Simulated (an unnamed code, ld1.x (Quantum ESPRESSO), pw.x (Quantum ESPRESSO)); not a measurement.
arsenic (As): does the RRKJ potential hold in the solid?

```
Element                 : As (Z = 33)
Generator               : ld1.x (Quantum ESPRESSO) 7.5
Type                    : norm-conserving RRKJ (Kleinman–Bylander form)
Functional              : PBE
Relativity              : scalar-relativistic
Frozen core             : [Ar] 3d10
Valence charge          : 5
Reference configuration : 4s2 4p3
Partial waves           : 4s (bound): rc 1.60 bohr; 4p (bound): rc 1.45 bohr; 4d channel at 0.5 Ry: rc 1.70 bohr
Local potential         : all-electron potential smoothed inside 1.50 bohr (lloc = -1)
Core correction         : none
rho0                    : 0.005
```

Atomic tests: cutoffs needed: 45 Ry and 60 Ry (the cutoffs (Ry, on a coarse ladder) from which the occupation-weighted sum of valence levels, in a spherical-Bessel basis at the reference potential, stays within 10 and 1 mRy of its value at 400 Ry); ghost test: no extra level below or beside the all-electron valence levels (s, p, d, f tested) (spherical-Bessel basis up to 400 Ry, 20 bohr box); largest excitation error: +131 meV (all-electron minus pseudo) for 4s1 4p0, out of 7 test configurations.

Crystal test: bcc As in pw.x 7.5, no spin, 14³ k-points, Fermi–Dirac smearing 0.01 Ry, cutoffs 75/300 Ry. The lattice is a test structure that the element need not adopt, and mesh and smearing are coarse.

pw.x input:

```
&control
  calculation='scf', prefix='x', pseudo_dir='./', outdir='./tmp', tstress=.true., disk_io='low'
/
&system
  ibrav=0, nat=1, ntyp=1, ecutwfc=75, ecutrho=300, nbnd=9,
  occupations='smearing', smearing='fd', degauss=0.01
/
&electrons
  conv_thr=1e-09, mixing_beta=0.4, electron_maxstep=70
/
ATOMIC_SPECIES
As 1.0 As.UPF
CELL_PARAMETERS angstrom
  -1.68393165 1.68393165 1.68393165
  1.68393165 -1.68393165 1.68393165
  1.68393165 1.68393165 -1.68393165
ATOMIC_POSITIONS crystal
As 0.0000 0.0000 0.0000
K_POINTS automatic
14 14 14 0 0 0
```

```bash
pw.x < As.scf.in > As.scf.out
```

**Question.** How does the run end?

**Answer.** It converges; the pressure is -1.24 GPa against -0.22 GPa from all-electron LAPW.  The log shows:

```
     lattice parameter (alat)  =       5.5117  a.u.
     unit-cell volume          =     128.8932 (a.u.)^3
     number of electrons       =         5.00
     number of Kohn-Sham states=            9
     kinetic-energy cutoff     =      75.0000  Ry
     charge density cutoff     =     300.0000  Ry
     scf convergence threshold =      1.0E-09
     Exchange-correlation= PBE
     number of k points=   104  Fermi-Dirac smearing, width (Ry)=  0.0100
     iteration #  1     ecut=    75.00 Ry     beta= 0.40
     total energy              =     -12.60751368 Ry
     estimated scf accuracy    <       0.00163371 Ry
     iteration #  2     ecut=    75.00 Ry     beta= 0.40
     total energy              =     -12.60747447 Ry
     estimated scf accuracy    <       0.00048023 Ry
     iteration #  3     ecut=    75.00 Ry     beta= 0.40
     total energy              =     -12.60750617 Ry
     estimated scf accuracy    <       0.00000507 Ry
     iteration #  4     ecut=    75.00 Ry     beta= 0.40
     total energy              =     -12.60750750 Ry
     estimated scf accuracy    <       0.00000002 Ry
     iteration #  5     ecut=    75.00 Ry     beta= 0.40
     total energy              =     -12.60750756 Ry
     estimated scf accuracy    <          4.1E-09 Ry
     iteration #  6     ecut=    75.00 Ry     beta= 0.40
     total energy              =     -12.60750756 Ry
     estimated scf accuracy    <          5.3E-09 Ry
     iteration #  7     ecut=    75.00 Ry     beta= 0.40
     the Fermi energy is     8.8453 ev
!    total energy              =     -12.60750756 Ry
     estimated scf accuracy    <          5.1E-12 Ry
     smearing contrib. (-TS)   =      -0.00230629 Ry
     The total energy is F=E-TS. E is the sum of the following terms:
     one-electron contribution =       4.55784836 Ry
     hartree contribution      =       0.26540033 Ry
     xc contribution           =      -3.13304042 Ry
     ewald contribution        =     -14.29540955 Ry
     convergence has been achieved in   7 iterations
          total   stress  (Ry/bohr**3)                   (kbar)     P=      -12.36
```

Cost: one of the runs behind this took 1.7 s of wall time on one thread of Arm Neoverse V1. The machine was shared with other jobs.
